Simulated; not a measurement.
Notes on SrFeO3

```yaml
crystal:
  lattice:
    - [3.89168, 0.00000, 0.00000]
    - [0.00000, 3.89168, 0.00000]
    - [0.00000, 0.00000, 3.89168]
  atoms:
    - { symbol: Fe, position: [0.00000, 0.00000, 0.00000] }
    - { symbol: O, position: [0.50000, 0.00000, 0.00000] }
    - { symbol: O, position: [0.00000, 0.50000, 0.00000] }
    - { symbol: O, position: [0.00000, 0.00000, 0.50000] }
    - { symbol: Sr, position: [0.50000, 0.50000, 0.50000] }
```

The numbers come from plane-wave PAW DFT: PBE, with U_eff = 5.51 eV on Fe d (all-electron-ortho-atomic projectors), collinear spin, 420 eV, 5×5×5 (shifted by 0.5, 0.5, 0.5 steps) k points, fermi-dirac occupations (width 0.1 eV). Nothing was relaxed.

Magnetic state (reached from a saved solution, and it need not be the lowest): Fe1 down.

(1) Metal or insulator?

(2) Is the cell too large or too small?

(3) Describe some of the short contacts.

(4) Give the spin moments.

Origin: a known structure type with other elements, at an estimated volume, so it need not be a known compound. Caveats: another magnetic order, which this cell may not hold, can open a gap; the k mesh is coarse if the cell is a metal.

Answers

(1) It is a metal, with about 1.3 states/eV a cell as the mean within 0.25 eV of the Fermi level, mostly O p (90 %).

(2) The pressure is 2.7 GPa (compression positive), so with the atoms held at these fractions the cell would first expand.

(3) Fe–O at 1.95 Å: least valence density 0.68 e/Å³ and ELF 0.20 there. Sr–O at 2.75 Å: least valence density 0.15 e/Å³ and ELF 0.06 there. These are pseudo-fields; inside the PAW spheres they differ from the all-electron ones.

(4) Fe1 -3.90 μB of spin moment in Bader basins; net size 4.18 μB a cell.

The run behind this (5 atoms in its input) took 36 s on one thread (processor not recorded). The program was a development build.
